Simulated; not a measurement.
Mg3ZrN2: a bulk modulus from differences

The structure comes from a proposed guess, relaxed at this level; another structure or a mixture of phases may lie lower.

Computed with DFT PBE, scalar-relativistic, plane waves, PAW. Cutoff 420 eV, Γ-centred 12×12×4 mesh (6-atom cell), Gaussian smearing of 0.10 eV, no spin polarisation.

```
Mg Zr N
1.0
     3.21324    0.00000    0.00000
    -1.60662    2.78275    0.00000
     0.00000    0.00000   10.31445
Mg Zr N
3 1 2
Direct
  0.66667 0.33333 0.24472
  0.33333 0.66667 0.75528
  0.00000 0.00000 0.50000
  0.00000 0.00000 0.00000
  0.33333 0.66667 0.12513
  0.66667 0.33333 0.87487
```

The cell was set to several volumes, with shape and atoms relaxed at each where symmetry leaves them free. Pressure is positive in compression, and energies count from the lowest row. No row has a gap on its mesh.

```csv
row,V (Å³/atom),P (GPa),ΔE (meV/atom)
1,13.527,14.55,75.1
2,13.988,10.02,39.9
3,14.449,?,?
4,14.910,2.83,4.0
5,15.371,-0.01,0.0
6,15.832,-2.47,3.6
7,16.294,-4.54,13.7
8,16.908,-6.78,35.6
```

**Question.** Find B = −V·ΔP/ΔV from rows 4 and 6 and from rows 1 and 2, and from the two its slope B′ and its value B0 at zero pressure.

**Answer.** Rows 4 and 6 give −(14.910 + 15.832)/2 × (-2.47 − (2.83))/(15.832 − 14.910) = 88.4 GPa at a mean pressure of 0.18 GPa. Rows 1 and 2 give −(13.527 + 13.988)/2 × (10.02 − (14.55))/(13.988 − 13.527) = 135.2 GPa at a mean pressure of 12.29 GPa. So B′ = (135.2 − 88.4)/(12.29 − (0.18)) = 3.86 and B0 = 88.4 − 3.86 × (0.18) = 87.7 GPa. A third-order Birch–Murnaghan fit to all the energies gives B0 = 87.3 GPa and B′ = 4.2.

**Question.** Estimate the pressure and energy of row 3.

**Answer.** From row 5, V0 = 15.371 × (1 + (-0.01)/87.7) = 15.369 Å³/atom. Murnaghan's form P = (B0/B′)·[(V0/V)^B′ − 1] gives (87.7/3.86) × [(15.369/14.449)^3.86 − 1] = 6.11 GPa; the computed pressure is 6.15 GPa, so the estimate is off by -0.04 GPa. The work of compression from row 4, with the mean of the two pressures, gives ΔE = 4.0 + (6.11 + 2.83)/2 × (14.910 − 14.449)/160.2 × 1000 = 16.9 meV/atom (1 eV/Å³ = 160.2 GPa); the computed value is 16.8 meV/atom.

All volumes keep the k mesh of the relaxed cell. A later test with randomly moved atoms came back to the same energy, though modes that don't fit the test's cell weren't probed.

Wall times with 6 atoms in the input, where recorded: PBE cell relaxation (2 runs), 20 to 87 s each; PBE fixed-volume relaxation (7 runs), 68 s to 1.7 min each. They ran on one thread of Intel Xeon Platinum 8259CL (Skylake/Cascade Lake). Launch command: `dft run input.yaml --threads 1 --pin off --max-ram 2560MiB --backend cpu --events-out ev --progress --plain --runs-dir out`. Each time covers all that its run computed. The hosts were shared, and the program was a development build.
